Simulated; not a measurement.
# CrB (Fm-3m): notebook, part 2 of 2

Earlier steps stand in the parts before.

**3. Band structure, r2SCAN+U, collinear spin, ferromagnetic start**

Contents of input.yaml:

```yaml
crystal:
  lattice:
    - [0.0, 2.07968, 2.07968]
    - [2.07968, 0.0, 2.07968]
    - [2.07968, 2.07968, 0.0]
  atoms:
    - { symbol: Cr, position: [0.5, 0.5, 0.5], spin: 3.0 }
    - { symbol: B, position: [0.0, 0.0, 0.0] }
hamiltonian:
  xc: r2scan
  pseudopotentials: { kind: paw }
  hubbard: { sites: [{ species: Cr, l: d, u_eff: 5.0 }] }
magnetization:
  spin_polarized: true
kpoints:
  mp_grid: { grid: [11, 11, 11] }
  band_path:
    path:
      - [[0.0, 0.0, 0.0], [0.5, 0.0, 0.5], [0.5, 0.25, 0.75], [0.375, 0.375, 0.75], [0.0, 0.0, 0.0], [0.5, 0.5, 0.5], [0.625, 0.25, 0.625], [0.5, 0.25, 0.75], [0.5, 0.5, 0.5], [0.375, 0.375, 0.75]]
      - [[0.625, 0.25, 0.625], [0.5, 0.0, 0.5]]
    npoints: 14
scf:
  occupations: { method: fermi_dirac, width: 0.05 }
  n_extra_bands: 6
output:
  forces: true
  stress: true
  eigenvalues: true
  fatbands: false
```

Potentials or basis: built-in PAW.

Started as:

```sh
dft run input.yaml --threads 2 --pin off --max-ram 5632MiB --backend cpu --events-out ev --progress --plain --runs-dir out
```

Output:

```text
Warning: RAYON_NUM_THREADS=2 ignored (pool sized by the plan → 2); use --threads N
Cr: projections on atomic orbitals take those of the free atom [Ne] 3s2 3p6 3d5 4s1, of charge +0.00 (hamiltonian.pseudopotentials.projection_atoms); the dataset's partial waves leave at most 7.0e-7 of an orbital's norm unspanned inside its sphere
B: projections on atomic orbitals take those of the free atom [He] 2s2 2p1, of charge +0.00 (hamiltonian.pseudopotentials.projection_atoms); the dataset's partial waves leave at most 3.0e-9 of an orbital's norm unspanned inside its sphere
scf.n_extra_bands = 6 over 9 filled bands (N_el = 17.0): the run solves 15 bands
[... 10 set-up lines as earlier in the session ...]
Crystal: 2 atoms, lattice volume = 17.990 Å³
Basis set: ecut = 500 eV, 459 PW (Γ), exchange–correlation on 96×96×96 points (64 copies of the dense FFT grid, shifted against one another)
Bands: 15, of which v1, the nominal top of the filled ones, is band 9 counted from 1 (8 counted from 0)
[... 2 set-up lines as earlier in the session ...]
Magnetic group: BNS 225.116 (UNI 1618), of the structure as read, at distance tolerance 2.6e-5 Å
k-points: 56 of 1331
[... 4 set-up lines as earlier in the session ...]
[... 50 lines left out ...]
  E_kinetic    = 397.789955
  E_local      = -1407.230076  (includes V_loc(G=0)·N_el)
  E_nonlocal   = 97.620753
  E_hartree    = 617.436664
  E_xc         = -169.894753
  E_vxc        = -242.896818  (∫ρ·V_xc dr)
  E_hubbard    = 3.748078  (on-site DFT+U / exact-exchange correction)
  E_vhub       = -5.358840  (the Hubbard potential's part of the band-sum identity)
  E_paw        = -1287.945454  (= ΣΔE_a)
  E_vpaw       = -257.885391  (= ΣTr[D̂ρ^β])
  E_aug_tail   = 0.000222  (compensation charges beyond the density's cutoff)
  E_vtau       = 14.747811  (kinetic-family band-sum trace: ∫τ·v_τ [+ j·A + Jᵃ·Aᵃ] dr)
  E_ewald      = -1785.405456
  E_core_change = -0.290769  (= ΣΔE_core)
  E_smearing   = -0.006686  (= −TS)
  E_closure    = 0.000000  (closes the sum)
  Σ components = -3534.177522   (vs F -3534.177522, Δ=0.00e0)
--- Forces (eV/Å), atoms counted from 1 ---
  atom   1  Cr     0.00000000    -0.00000000    -0.00000000
  atom   2  B     -0.00000000     0.00000000     0.00000000
  max |Σ_I F_I| component: 8.73e-29 eV/Å
--- Stress (GPa, compression-positive) ---
       39.463552      -0.000000      -0.000000
        0.000000      39.463552      -0.000000
       -0.000000      -0.000000      39.463552
  P = ⅓ Tr σ = 39.4636 GPa (394.636 kbar)
--- Band table (eV; the first three rows and the last of 112) ---
  k-point 0 ↑: bands = ["-58.6717", "-28.7668", "-28.7668", "-28.7668", "4.2292", "12.8729", "12.8729", "12.8729", "14.3416", "14.3416", "21.7389", "21.7389", "21.7389", "31.6205", "35.7584"]
  k-point 1 ↑: bands = ["-58.6690", "-28.7885", "-28.7694", "-28.7694", "4.4526", "12.6918", "12.9264", "12.9264", "14.1531", "14.1531", "21.4241", "22.1146", "22.1146", "31.2748", "35.7158"]
  k-point 2 ↑: bands = ["-58.6627", "-28.8459", "-28.7764", "-28.7764", "5.0925", "12.2138", "12.8789", "12.8789", "13.9429", "13.9429", "20.5986", "23.0405", "23.0405", "30.3691", "35.3257"]
  k-point 55 ↓: bands = ["-54.9417", "-25.2923", "-25.2765", "-25.1890", "9.3167", "13.1536", "13.2299", "14.4646", "21.5771", "22.2074", "22.5292", "23.0691", "23.4453", "32.2537", "33.2375"]
Occupation matrices written to <dir>
```

occupation_matrices:

```text
# The occupation matrices of the corrected shells as a run of the program 0.0.0 ended. An entry of
# hamiltonian.hubbard.sites starts from them by `starting_ns: <path of this file>`, where that key's refused
# combinations let it.
[... 25 lines left out ...]
  site0_d_down:
    matrix:
      - [0.3822403093766757, 0.0, 1.6263032587282567e-18, 7.806255641895632e-18, -1.3010426069826053e-18]
      - [0.0, 0.10212504725769238, -4.336808689942018e-19, 2.168404344971009e-19, -1.734723475976807e-18]
      - [-9.75781955236954e-19, -5.421010862427522e-19, 0.10212504725769239, -1.3010426069826053e-18, 2.168404344971009e-19]
      - [-4.336808689942018e-18, 4.336808689942018e-19, -1.3010426069826053e-18, 0.38224030937667564, 6.505213034913027e-19]
      - [-4.336808689942018e-19, 5.421010862427522e-19, 1.0842021724855044e-19, -2.168404344971009e-19, 0.10212504725769235]
```

Wall time 20 s (2 threads of Arm Neoverse V1, shared host); peak memory 0.52 GiB.

What came out:

| Quantity | Value |
| --- | --- |
| Free energy | -3534.1775 eV |
| Pressure | 39.5 GPa |
| Band gap on the k mesh | none (metal or under the smearing width) |
| Net moment | 2.22 μB per cell |
| Absolute moment | 3.21 μB per cell |
| Site moments | Cr +2.37; B -0.42 μB |

Levels at the corners of the path, in eV from the Fermi level:
Spin up:
```
point  band 7  band 8  band 9  band 10  band 11  band 12
    Γ   -2.80   -2.80   -1.33    -1.33     6.07     6.07
    X   -3.38   -0.46   -0.45    -0.45     2.39     2.39
    W   -4.55   -3.13   -0.44     1.68     1.68     3.99
    K   -4.18   -2.35   -0.75     0.91     1.31     4.93
    Γ   -2.80   -2.80   -1.33    -1.33     6.07     6.07
    L   -3.95   -3.95   -0.73    -0.73     2.00    10.23
    U   -4.18   -2.35   -0.75     0.91     1.31     4.93
    W   -4.55   -3.13   -0.44     1.68     1.68     3.99
    L   -3.95   -3.95   -0.73    -0.73     2.00    10.23
    K   -4.18   -2.35   -0.75     0.91     1.31     4.93
    U   -4.18   -2.35   -0.75     0.91     1.31     4.93
    X   -3.38   -0.46   -0.45    -0.45     2.39     2.39
```
Spin down:
| point | band 5 | band 6 | band 7 | band 8 | band 9 | band 10 | band 11 | band 12 |
| --- | --- | --- | --- | --- | --- | --- | --- | --- |
| Γ | -11.80 | 3.20 | 3.20 | 4.26 | 4.26 | 4.26 | 4.68 | 4.68 |
| X | -7.12 | -3.61 | 1.53 | 1.58 | 1.58 | 4.23 | 7.36 | 7.36 |
| W | -6.34 | -2.33 | -2.33 | -1.48 | 6.31 | 6.31 | 6.63 | 7.36 |
| K | -6.50 | -2.98 | -2.37 | -0.22 | 4.72 | 6.96 | 7.36 | 7.51 |
| Γ | -11.80 | 3.20 | 3.20 | 4.26 | 4.26 | 4.26 | 4.68 | 4.68 |
| L | -6.49 | -5.34 | -1.22 | -1.22 | 6.50 | 6.50 | 7.56 | 11.49 |
| U | -6.50 | -2.98 | -2.37 | -0.22 | 4.72 | 6.96 | 7.36 | 7.51 |
| W | -6.34 | -2.33 | -2.33 | -1.48 | 6.31 | 6.31 | 6.63 | 7.36 |
| L | -6.49 | -5.34 | -1.22 | -1.22 | 6.50 | 6.50 | 7.56 | 11.49 |
| K | -6.50 | -2.98 | -2.37 | -0.22 | 4.72 | 6.96 | 7.36 | 7.51 |
| U | -6.50 | -2.98 | -2.37 | -0.22 | 4.72 | 6.96 | 7.36 | 7.51 |
| X | -7.12 | -3.61 | 1.53 | 1.58 | 1.58 | 4.23 | 7.36 | 7.36 |

Eigenvalues of the final occupation matrices:
| site | spin | trace | eigenvalues |
| --- | --- | --- | --- |
| site 1 | 1 | 4.07 | 0.78 0.78 0.84 0.84 0.84 |
| site 1 | 2 | 1.07 | 0.10 0.10 0.10 0.38 0.38 |

Caveat: the magnetic or orbital state may not be the lowest; the pressure on the cell as given is tens of GPa; a cell with one magnetic atom can't hold antiferromagnetic order, which such compounds often take; the PAW data sets come from PBE, with cores solved anew for the run's functional, which leaves a small shift of forces and pressure; the U is typed as a test and isn't derived for this compound. The state reached can hang on the start; a lower one may exist.

**4. Band structure, r2SCAN+U, collinear spin, ferromagnetic start**

input.yaml, as its differences from that of step 3:

```diff
@@ -11,3 +11,3 @@
   pseudopotentials: { kind: paw }
-  hubbard: { sites: [{ species: Cr, l: d, u_eff: 5.0 }] }
+  hubbard: { sites: [{ species: Cr, l: d, u_eff: 6.0 }] }
 magnetization:
```

Started as:

```sh
dft run input.yaml --threads 2 --pin off --max-ram 5632MiB --backend cpu --events-out ev --progress --plain --runs-dir out
```

Run time: 13 s. Hardware: 2 threads of Arm Neoverse V1, shared host; peak memory 0.4 GiB.

Results (log left out):

```yaml
Free_energy: -3533.4754 eV
Pressure: 51.2 GPa
Band_gap_on_the_k_mesh: none (metal or under the smearing width)
Net_moment: 2.55 μB per cell
Absolute_moment: 3.53 μB per cell
Site_moments: Cr +2.64; B -0.43 μB
```

Levels at the corners of the path, in eV from the Fermi level:
Spin up:
```tsv
point	band 6	band 7	band 8	band 9	band 10	band 11	band 12	band 13	band 14	band 15
Γ	-3.38	-3.38	-3.38	-1.69	-1.69	5.94	5.94	5.94	15.83	19.96
X	-5.40	-3.47	-0.99	-0.99	-0.81	2.27	2.27	5.16	13.45	14.28
W	-5.00	-5.00	-3.43	-0.99	1.47	1.47	3.83	4.73	16.71	16.71
K	-5.57	-4.52	-2.67	-1.30	0.71	1.02	4.81	5.48	13.66	17.28
Γ	-3.38	-3.38	-3.38	-1.69	-1.69	5.94	5.94	5.94	15.83	19.96
L	-5.81	-4.34	-4.34	-1.22	-1.22	1.72	10.12	10.12	11.66	15.39
U	-5.57	-4.52	-2.67	-1.30	0.71	1.02	4.81	5.48	13.66	17.28
W	-5.00	-5.00	-3.43	-0.99	1.47	1.47	3.83	4.73	16.71	16.71
L	-5.81	-4.34	-4.34	-1.22	-1.22	1.72	10.12	10.12	11.66	15.39
K	-5.57	-4.52	-2.67	-1.30	0.71	1.02	4.81	5.48	13.66	17.28
U	-5.57	-4.52	-2.67	-1.30	0.71	1.02	4.81	5.48	13.66	17.28
X	-5.40	-3.47	-0.99	-0.99	-0.81	2.27	2.27	5.16	13.45	14.28
```
Spin down:
```
point  band 4  band 5  band 6  band 7  band 8  band 9  band 10  band 11  band 12  band 13
    Γ  -40.28  -11.84    4.09    4.09    4.56    4.56     4.56     5.03     5.03     5.03
    X  -40.39   -6.91   -3.64    1.50    1.50    2.19     5.15     8.27     8.27     8.70
    W  -40.39   -6.17   -2.26   -2.26   -1.27    7.00     7.00     7.27     8.27     8.33
    K  -40.36   -6.33   -2.96   -2.26    0.04    5.31     7.85     7.94     8.34     8.34
    Γ  -40.28  -11.84    4.09    4.09    4.56    4.56     4.56     5.03     5.03     5.03
    L  -40.31   -6.56   -5.25   -0.83   -0.83    7.40     7.40     8.30    11.70    11.93
    U  -40.36   -6.33   -2.96   -2.26    0.04    5.31     7.85     7.94     8.34     8.34
    W  -40.39   -6.17   -2.26   -2.26   -1.27    7.00     7.00     7.27     8.27     8.33
    L  -40.31   -6.56   -5.25   -0.83   -0.83    7.40     7.40     8.30    11.70    11.93
    K  -40.36   -6.33   -2.96   -2.26    0.04    5.31     7.85     7.94     8.34     8.34
    U  -40.36   -6.33   -2.96   -2.26    0.04    5.31     7.85     7.94     8.34     8.34
    X  -40.39   -6.91   -3.64    1.50    1.50    2.19     5.15     8.27     8.27     8.70
```

Eigenvalues of the final occupation matrices:
```csv
site,spin,trace,eigenvalues
site 1,1,4.23,0.79 0.79 0.88 0.88 0.88
site 1,2,0.90,0.08 0.08 0.08 0.32 0.32
```

Caveat: the magnetic or orbital state may not be the lowest; the pressure on the cell as given is tens of GPa; a cell with one magnetic atom can't hold antiferromagnetic order, which such compounds often take; the PAW data sets come from PBE, with cores solved anew for the run's functional, which leaves a small shift of forces and pressure; the U is typed as a test and isn't derived for this compound.

**5. Band structure, r2SCAN+U, collinear spin, ferromagnetic start**

input.yaml, as its differences from that of step 4:

```diff
@@ -11,3 +11,3 @@
   pseudopotentials: { kind: paw }
-  hubbard: { sites: [{ species: Cr, l: d, u_eff: 6.0 }] }
+  hubbard: { sites: [{ species: Cr, l: d, u_eff: 8.0 }] }
 magnetization:
```

Potentials or basis: built-in PAW.

Started as:

```sh
dft run input.yaml --threads 2 --pin off --max-ram 5632MiB --backend cpu --events-out ev --progress --plain --runs-dir out
```

Output:

```text
Warning: RAYON_NUM_THREADS=2 ignored (pool sized by the plan → 2); use --threads N
Cr: projections on atomic orbitals take those of the free atom [Ne] 3s2 3p6 3d5 4s1, of charge +0.00 (hamiltonian.pseudopotentials.projection_atoms); the dataset's partial waves leave at most 7.0e-7 of an orbital's norm unspanned inside its sphere
B: projections on atomic orbitals take those of the free atom [He] 2s2 2p1, of charge +0.00 (hamiltonian.pseudopotentials.projection_atoms); the dataset's partial waves leave at most 3.0e-9 of an orbital's norm unspanned inside its sphere
scf.n_extra_bands = 6 over 9 filled bands (N_el = 17.0): the run solves 15 bands
[... 10 set-up lines as earlier in the session ...]
Crystal: 2 atoms, lattice volume = 17.990 Å³
Basis set: ecut = 500 eV, 459 PW (Γ), exchange–correlation on 96×96×96 points (64 copies of the dense FFT grid, shifted against one another)
Bands: 15, of which v1, the nominal top of the filled ones, is band 9 counted from 1 (8 counted from 0)
[... 2 set-up lines as earlier in the session ...]
Magnetic group: BNS 225.116 (UNI 1618), of the structure as read, at distance tolerance 2.6e-5 Å
k-points: 56 of 1331
[... 4 set-up lines as earlier in the session ...]
[... 44 lines left out ...]
  E_nonlocal   = 101.587552
  E_hartree    = 625.639612
  E_xc         = -169.878923
  E_vxc        = -242.891909  (∫ρ·V_xc dr)
  E_hubbard    = 4.388629  (on-site DFT+U / exact-exchange correction)
  E_vhub       = -11.618973  (the Hubbard potential's part of the band-sum identity)
  E_paw        = -1290.652737  (= ΣΔE_a)
  E_vpaw       = -261.924573  (= ΣTr[D̂ρ^β])
  E_aug_tail   = 0.000221  (compensation charges beyond the density's cutoff)
  E_vtau       = 14.794678  (kinetic-family band-sum trace: ∫τ·v_τ [+ j·A + Jᵃ·Aᵃ] dr)
  E_ewald      = -1785.405456
  E_core_change = -0.290769  (= ΣΔE_core)
  E_smearing   = -0.008448  (= −TS)
  E_closure    = -0.000000  (closes the sum)
  Σ components = -3532.277104   (vs F -3532.277104, Δ=0.00e0)
--- Forces (eV/Å), atoms counted from 1 ---
  atom   1  Cr     0.00000000    -0.00000000     0.00000000
  atom   2  B     -0.00000000     0.00000000    -0.00000000
  max |Σ_I F_I| component: 7.47e-29 eV/Å
--- Stress (GPa, compression-positive) ---
       66.616253       0.000000       0.000000
        0.000000      66.616253       0.000000
        0.000000       0.000000      66.616253
  P = ⅓ Tr σ = 66.6163 GPa (666.163 kbar)
--- Band table (eV; the first three rows and the last of 112) ---
  k-point 0 ↑: bands = ["-58.2994", "-28.4355", "-28.4355", "-28.4355", "4.2099", "11.4084", "11.4084", "11.4084", "13.3577", "13.3577", "21.6932", "21.6932", "21.6932", "31.5043", "35.6968"]
  k-point 1 ↑: bands = ["-58.2967", "-28.4580", "-28.4382", "-28.4382", "4.4325", "11.2475", "11.4747", "11.4747", "13.1859", "13.1859", "21.3654", "22.0487", "22.0487", "31.2078", "35.6646"]
  k-point 2 ↑: bands = ["-58.2917", "-28.5175", "-28.4454", "-28.4454", "5.0531", "10.8549", "11.5477", "11.5477", "12.9138", "12.9138", "20.4930", "22.9425", "22.9425", "30.3533", "35.3567"]
  k-point 55 ↓: bands = ["-53.7906", "-24.1841", "-24.1668", "-24.0740", "9.8803", "13.4150", "13.5852", "15.0818", "23.4141", "24.2233", "24.2793", "25.1972", "25.4493", "32.5698", "33.3923"]
Occupation matrices written to <dir>
```

bands.tsv:

```text
# k_distance	band_0_up	band_1_up	band_2_up	band_3_up	band_4_up	band_5_up	band_6_up	band_7_up	band_8_up	band_9_up	band_10_up	band_11_up	band_12_up	band_13_up	band_14_up	band_0_dn	band_1_dn	band_2_dn	band_3_dn	band_4_dn	band_5_dn	band_6_dn	band_7_dn	band_8_dn	band_9_dn	band_10_dn	band_11_dn	band_12_dn	band_13_dn	band_14_dn
[... 160 lines left out ...]
9.658777	-74.220776	-44.650711	-44.496268	-44.495693	-9.052156	-6.606566	-3.706770	-2.127478	-2.096276	-1.730984	2.051686	2.091298	4.813836	13.216811	14.146228	-69.742417	-40.232982	-40.045826	-40.045242	-6.718970	-3.856408	1.183312	1.224934	3.150849	6.414417	9.388279	9.483623	9.485585	14.972627	16.659443
9.696926	-74.220845	-44.650914	-44.495823	-44.495823	-9.056801	-6.607794	-3.682193	-2.125852	-2.125852	-1.712910	2.066024	2.066024	4.815768	13.199863	14.142375	-69.742365	-40.233317	-40.045418	-40.045418	-6.722395	-3.860464	1.233840	1.233840	3.105423	6.398553	9.389201	9.485840	9.485840	14.958770	16.661983
```

occupation_matrices:

```text
# The occupation matrices of the corrected shells as a run of the program 0.0.0 ended. An entry of
# hamiltonian.hubbard.sites starts from them by `starting_ns: <path of this file>`, where that key's refused
# combinations let it.
# Free energy -3532.277104 eV.
[... 24 lines left out ...]
  site0_d_down:
    matrix:
      - [0.254562176138953, -5.421010862427522e-20, 9.75781955236954e-19, 7.37257477290143e-18, -8.673617379884035e-19]
      - [-2.439454888092385e-19, 0.06814103282936625, -2.168404344971009e-18, 2.168404344971009e-19, -1.0842021724855044e-18]
      - [9.75781955236954e-19, -1.5178830414797062e-18, 0.06814103282936623, 4.336808689942018e-19, 0.0]
      - [9.540979117872439e-18, 0.0, 9.75781955236954e-19, 0.2545621761389529, 7.589415207398531e-19]
      - [-1.734723475976807e-18, -1.0842021724855044e-18, 0.0, 2.168404344971009e-19, 0.06814103282936626]
```

Run time: 8 s. Hardware: 2 threads of Arm Neoverse V1, shared host; peak memory 0.36 GiB.

Results:

```
Free energy            : -3532.2771 eV
Pressure               : 66.6 GPa
Band gap on the k mesh : none (metal or under the smearing width)
Net moment             : 2.84 μB per cell
Absolute moment        : 3.89 μB per cell
Site moments           : Cr +2.91; B -0.46 μB
```

Levels at the corners of the path, in eV from the Fermi level:
Spin up:
| point | band 6 | band 7 | band 8 | band 9 | band 10 | band 11 | band 12 | band 13 | band 14 | band 15 |
| --- | --- | --- | --- | --- | --- | --- | --- | --- | --- | --- |
| Γ | -4.55 | -4.55 | -4.55 | -2.60 | -2.60 | 5.73 | 5.73 | 5.73 | 15.54 | 19.74 |
| X | -6.61 | -3.68 | -2.13 | -2.13 | -1.71 | 2.07 | 2.07 | 4.82 | 13.20 | 14.14 |
| W | -5.94 | -5.94 | -4.15 | -2.12 | 1.05 | 1.05 | 3.45 | 4.36 | 16.50 | 16.50 |
| K | -6.59 | -5.28 | -3.45 | -2.44 | 0.32 | 0.43 | 4.45 | 5.16 | 13.46 | 17.05 |
| Γ | -4.55 | -4.55 | -4.55 | -2.60 | -2.60 | 5.73 | 5.73 | 5.73 | 15.54 | 19.74 |
| L | -6.00 | -5.23 | -5.23 | -2.28 | -2.28 | 1.15 | 9.84 | 9.84 | 11.42 | 15.15 |
| U | -6.59 | -5.28 | -3.45 | -2.44 | 0.32 | 0.43 | 4.45 | 5.16 | 13.46 | 17.05 |
| W | -5.94 | -5.94 | -4.15 | -2.12 | 1.05 | 1.05 | 3.45 | 4.36 | 16.50 | 16.50 |
| L | -6.00 | -5.23 | -5.23 | -2.28 | -2.28 | 1.15 | 9.84 | 9.84 | 11.42 | 15.15 |
| K | -6.59 | -5.28 | -3.45 | -2.44 | 0.32 | 0.43 | 4.45 | 5.16 | 13.46 | 17.05 |
| U | -6.59 | -5.28 | -3.45 | -2.44 | 0.32 | 0.43 | 4.45 | 5.16 | 13.46 | 17.05 |
| X | -6.61 | -3.68 | -2.13 | -2.13 | -1.71 | 2.07 | 2.07 | 4.82 | 13.20 | 14.14 |
Spin down:
```tsv
point	band 5	band 6	band 7	band 8	band 9	band 10	band 11	band 12
Γ	-12.06	4.24	4.24	4.24	5.29	5.29	6.09	6.09
X	-6.72	-3.86	1.23	1.23	3.11	6.40	9.39	9.49
W	-6.05	-2.33	-2.33	-1.17	7.92	7.92	8.11	9.17
K	-6.22	-3.09	-2.27	0.20	6.10	8.75	9.05	9.09
Γ	-12.06	4.24	4.24	4.24	5.29	5.29	6.09	6.09
L	-6.82	-5.26	-0.44	-0.44	8.60	8.60	9.28	11.46
U	-6.22	-3.09	-2.27	0.20	6.10	8.75	9.05	9.09
W	-6.05	-2.33	-2.33	-1.17	7.92	7.92	8.11	9.17
L	-6.82	-5.26	-0.44	-0.44	8.60	8.60	9.28	11.46
K	-6.22	-3.09	-2.27	0.20	6.10	8.75	9.05	9.09
U	-6.22	-3.09	-2.27	0.20	6.10	8.75	9.05	9.09
X	-6.72	-3.86	1.23	1.23	3.11	6.40	9.39	9.49
```

Eigenvalues of the final occupation matrices:
```
  site  spin  trace               eigenvalues
site 1     1   4.39  0.82 0.82 0.92 0.92 0.92
site 1     2   0.71  0.07 0.07 0.07 0.25 0.25
```

Caveat: the magnetic or orbital state may not be the lowest; the pressure on the cell as given is tens of GPa; a cell with one magnetic atom can't hold antiferromagnetic order, which such compounds often take; the PAW data sets come from PBE, with cores solved anew for the run's functional, which leaves a small shift of forces and pressure; the U is typed as a test and isn't derived for this compound. The state reached can hang on the start; a lower one may exist.

**6. The runs side by side**

| U | gap on the mesh (eV) | pressure (GPa) | moment (μB) |
| --- | --- | --- | --- |
| Cr d U = 5 eV | none | 39.5 | 2.22 |
| Cr d U = 6 eV | none | 51.2 | 2.55 |
| Cr d U = 8 eV | none | 66.6 | 2.84 |

Alike in all rows: task band structure; level r2SCAN+U; potentials or basis built-in PAW; spin collinear, ferromagnetic start; cell as given; k mesh 11 × 11 × 11; cutoff (eV) 500; smearing fermi-dirac 0.05 eV.

Every run on the cell as given and a fine mesh finds a metal.

Caveats: the magnetic or orbital state may not be the lowest; the pressure on the cell as given is tens of GPa; a cell with one magnetic atom can't hold antiferromagnetic order, which such compounds often take; the PAW data sets come from PBE, with cores solved anew for the run's functional, which leaves a small shift of forces and pressure; the U is typed as a test and isn't derived for this compound.

Total energies depend on the potentials used, so only differences within one code and one set of settings carry meaning.
